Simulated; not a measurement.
# OsO2, a known structure type with other elements, at an estimated volume

```xyz
6
Lattice="4.7103 0.0000 0.0000 0.0000 4.7103 0.0000 0.0000 0.0000 3.0963" Properties=species:S:1:pos:R:3 pbc="T T T"
Os    0.0000    0.0000    0.0000
Os    2.3552    2.3552    1.5482
O     1.4319    1.4319    0.0000
O     3.2784    3.2784    0.0000
O     3.7871    0.9232    1.5482
O     0.9232    3.7871    1.5482
```

Level: r2SCAN, with U_eff = 2.58 eV on Os d (all-electron-ortho-atomic projectors), spin-orbit coupling; 500 eV; 4×4×6 Γ-centred mesh; fermi-dirac occupations (width 0.0277 eV); the program, fixed geometry.

The state carries no moments; the state need not be the lowest.

Question: Which atom feels the largest force, and which way?

Answer: The largest is on O4 (and as large on other atoms): 0.19 eV/Å, components (0.14, 0.14, 0.00). It makes 0° with the line to a nearest neighbour, Os1 at 2.03 Å, pointing towards it.

Question: Is the cell too large or too small?

Answer: The pressure is -10.9 GPa (compression positive), so with the atoms held at these fractions the cell would first shrink. The principal stresses -16.4, -16.4, 0.2 GPa differ, so its shape would change too.

Question: Give the Bader charges.

Answer: Bader charges in e: Os +2.04, O -1.02. In the mean Os gives up most and O takes most.

Question: What happens at the Fermi level?

Answer: It is a metal, with about 1.6 states/eV a cell as the mean within 0.25 eV of the Fermi level, mostly Os d (66 %) and O p (32 %).

Origin: a known structure type with other elements, at an estimated volume, so it need not be a known compound. Caveats: started without moments under time reversal, so no moment could form; the k mesh is coarse if the cell is a metal.

The run behind this (6 atoms in its input) took 2.1 min of wall time on 2 threads (processor not recorded). The program was a development build.
